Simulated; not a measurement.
Density of states of a CoNiIrPd cell (elements on a fcc lattice, relaxed), per eV and atom, broadened by Gaussian smearing of width 0.1 eV and averaged over bins of 0.3 eV, from 8 eV under the Fermi level at most up to where the solved bands end.

All numbers below come from an electronic-structure code, DFT PBEsol, scalar-relativistic, plane waves, PAW.

Cutoff 420 eV; k points 5×5×6 on the computed 16-atom cell (Γ-centred); Gaussian smearing, width 0.10 eV; collinear spin from starting moments 1.91 1.85 1.74 1.79 0.6 0.56 0.63 0.37 0.21 0.12 0.2 0.16 0.32 0.25 0.2 0.3 μB.

```xyz
16
Lattice="-3.7158 3.7023 -3.6456 3.7017 3.6994 3.6569 3.6992 -3.7135 -3.6403" Properties=species:S:1:pos:R:3 pbc="T T T"
Co    5.5960    1.7775    0.0176
Co    1.8787    3.7312   -1.8501
Co    3.6603    3.6959   -3.5613
Co    1.8183   -0.0164   -5.4730
Ni   -0.0248    1.7902   -5.4671
Ni    3.6922    1.8952   -1.8219
Ni   -0.0181    5.5485   -1.7904
Ni    1.8983    3.7053    1.8544
Pd    3.6988    3.6490   -0.0362
Pd    1.8292   -0.0482   -1.8122
Pd    3.7478    0.0605    0.0179
Pd   -0.0044    3.7119   -0.0016
Ir    1.8719    1.9023   -3.6748
Ir    1.8080    5.5560    0.0627
Ir   -0.0354    1.8411   -1.7843
Ir    1.8088    1.8326    0.0750
```

```tsv
E − E_F (eV)	total	Pd 4d	Ni 3d	Ir 5d	Co 3d
-7.90	0.099	0.003	0.001	0.003	0.001
-7.60	0.107	0.005	0.001	0.004	0.001
-7.30	0.145	0.010	0.002	0.009	0.002
-7.00	0.201	0.024	0.003	0.020	0.004
-6.70	0.294	0.056	0.007	0.049	0.009
-6.40	0.520	0.153	0.018	0.140	0.023
-6.10	0.907	0.312	0.038	0.303	0.047
-5.80	1.156	0.414	0.054	0.409	0.072
-5.50	1.013	0.374	0.062	0.338	0.077
-5.20	1.123	0.453	0.092	0.342	0.100
-4.90	1.215	0.514	0.115	0.351	0.125
-4.60	1.179	0.498	0.125	0.317	0.149
-4.30	1.230	0.500	0.146	0.320	0.175
-4.00	1.139	0.419	0.152	0.284	0.198
-3.70	1.217	0.413	0.178	0.277	0.250
-3.40	1.435	0.453	0.237	0.323	0.305
-3.10	1.579	0.442	0.316	0.337	0.355
-2.80	1.798	0.404	0.449	0.330	0.485
-2.50	1.791	0.325	0.544	0.272	0.517
-2.20	1.688	0.276	0.590	0.240	0.454
-1.90	1.737	0.272	0.628	0.224	0.494
-1.60	1.877	0.246	0.771	0.226	0.523
-1.30	1.818	0.229	0.744	0.224	0.527
-1.00	1.632	0.215	0.655	0.246	0.437
-0.70	1.665	0.244	0.583	0.321	0.442
-0.40	1.607	0.230	0.506	0.392	0.403
-0.10	1.437	0.197	0.381	0.413	0.371
0.20	1.289	0.162	0.277	0.351	0.414
```

The columns after the total are the largest Löwdin projections on the valence shells of the potentials, so they needn't add up, and the weight of a shell that a potential lacks goes to other orbitals. The cell has no gap on the mesh.

Spin-orbit coupling is left out, which matters for the bands of heavy elements.

Cost: 2 runs of about 110 core-minutes in all (earlier runs that led there not counted), on Intel Xeon Processor @ 2.50GHz (Skylake/Cascade Lake) (shared hosts).